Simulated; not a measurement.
# GeSe: a single-point run

Aim: a sound single-point run of GeSe. The structure is shown as the input types it. The cell is built on a prototype (rocksalt) and needn't be the phase found in nature.

Method: density functional or hybrid calculation with the settings of its input, plane waves (as first typed).

5 further runs of the same task are left out: 1 for a known fault of the program, 4 that didn't finish.

## 1. The starting structure

Symmetry: Fm-3m, No. 225, cubic system. The conventional cell has a = 5.622 Å, b = 5.622 Å, c = 5.622 Å, α = 90.00°, β = 90.00°, γ = 90.00°. Ge (site symmetry m-3m) is surrounded by 6 Se at 2.81 Å. Se (site symmetry m-3m) has 6 Ge at 2.81 Å as nearest neighbours.

Coordinates:

```
Ge Se
1.0
     0.00000    2.81089    2.81089
     2.81089    0.00000    2.81089
     2.81089    2.81089    0.00000
Ge Se
1 1
Direct
  0.00000 0.00000 0.00000
  0.50000 0.50000 0.50000
```

## 2. The calculation

The input, input.yaml:

```yaml
crystal:
  lattice:
    - [0.0, 2.8108905636, 2.8108905636]
    - [2.8108905636, 0.0, 2.8108905636]
    - [2.8108905636, 2.8108905636, 0.0]
  atoms:
    - { symbol: Ge, position: [0.0, 0.0, 0.0] }
    - { symbol: Se, position: [0.5, 0.5, 0.5] }
kpoints:
  mp_grid: { grid: [1, 1, 1] }
hamiltonian:
  xc: pbesol
scf:
  occupations: { method: fermi_dirac, width: 0.02 }
  n_extra_bands: 4
output:
  forces: true
  stress: true
  eigenvalues: true
```

On the command line:

```console
> dft run input.yaml --threads 4 --pin off --max-ram 3686MiB --backend cpu --events-out ev --progress --plain --runs-dir out
```

**Question.** How will this run end, and is anything wrong with its input?

The program finished normally. It gives a pressure of 54 GPa, which is large; a structure far from rest gives such values too, whatever the setting.

The suspect setting: kpoints.mp_grid.grid is [1, 1, 1]. Band dispersion is ignored when only one k-point is used.

Run again and compare: set kpoints.mp_grid.grid to [6, 6, 6].

Timing: of two timed runs behind this (inputs of 2 atoms), the shorter took 0.93 s of wall time and the longer 1.6 s, on 4 threads (processor not recorded). Among them: PBEsol single point, 1.6 s. The program was a development build.
